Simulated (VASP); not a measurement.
The system is GdTe.

```xyz
2
Lattice="0.0000 3.1286 3.1286 3.1286 0.0000 3.1286 3.1286 3.1286 0.0000" Properties=species:S:1:pos:R:3 pbc="T T T"
Gd    3.1286    3.1286    3.1286
Te    0.0000    0.0000    0.0000
```

The cell comes from a database or a generator and needn't be the stable form of this composition.

Base run:

```yaml
Program: VASP 6.6.1
Functional: PBEsol
Potentials_or_basis: VASP PAW PBE potentials, release 64 (Gd, Te)
Cutoff: 520 eV
k_mesh: 5 × 5 × 5
Occupations: gaussian, width 0.05 eV
Spin: collinear spin, random start
Starting_moments: "[-2.98, 0.0] μB"
```

Its results: pressure -3.0 GPa; net moment -6.80 μB per cell; site moments Gd -6.63; Te +0.04 μB.

Q: The run is repeated on the same cell with these changes: moments at the start from [-2.98, 0.0] to [4.59, 0.0]; hubbard terms from none to Gd f U = 4 eV. What comes out?

A: Pressure -3.4 GPa; net moment 7.23 μB per cell; site moments Gd +6.93; Te -0.03 μB.

Caveats: the PAW data sets were made with another functional, which shifts forces and pressure a little; a cell with one magnetic atom can't hold antiferromagnetic order, which such compounds often take.

Wall time of the runs with 2 atoms in the input: PBEsol single point, 41 s; PBEsol+U single point, 49 s. They ran on one MPI rank of AMD EPYC 9R45 (Zen 5). Launch command: `mpirun -np 1 vasp_std > vasp.out`. This isn't a like-for-like benchmark. The hosts were shared, so the times are rough.
